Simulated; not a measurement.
**Two states of ZnRuF$_{6}$**

```
CELL_PARAMETERS angstrom
2.44994 4.23647 0.00692
-2.46334 4.24421 0.00423
0.00696 -2.82094 4.53046
ATOMIC_POSITIONS crystal
Ru 0.98148 0.00994 0.99999
F 0.23148 0.72267 0.77159
F 0.82609 0.24865 0.73415
F 0.65573 0.84317 0.70075
F 0.76667 0.37792 0.27052
F 0.09163 0.79492 0.26397
F 0.35436 0.08232 0.21349
Zn 0.52875 0.51784 0.53847
```

Level: r2SCAN, with U_eff = 0.84 eV on Ru d, V = 0.57 eV between Ru d and F p within 2.093 Å (all-electron-ortho-atomic projectors); 500 eV; 5×5×4 Γ-centred mesh; methfessel-paxton occupations (width 0.0564 eV); the program, fixed geometry.

State A: Ru1 up (collinear spin). State B: no moments (no spin polarisation).

Q: Which state is lower, and how do they differ?

A: State A is lower by 145.9 meV an atom at zero smearing.

```csv
state,free energy (meV/atom),largest moment in a small sphere (μB),net moment (μB/cell),gap on mesh (eV),pressure (GPa),largest force (eV/Å)
A,0.0,1.01,2.00,1.14,30.3,5.56
B,146.0,0.00,0.00,0.11,29.6,5.62
```

Origin: a cell with some sites substituted, so it need not be a known compound. Caveats: an odd or shifted mesh can miss the band edges, so this level's true gap may be smaller; atoms or cell far from equilibrium; the k mesh is coarse if the cell is a metal; the gap is not wide against the smearing.

Cost: of two timed runs behind this (inputs of 8 atoms), the shorter took 40 s of wall time and the longer 2.7 min, on one thread (processor not recorded). The program was a development build.
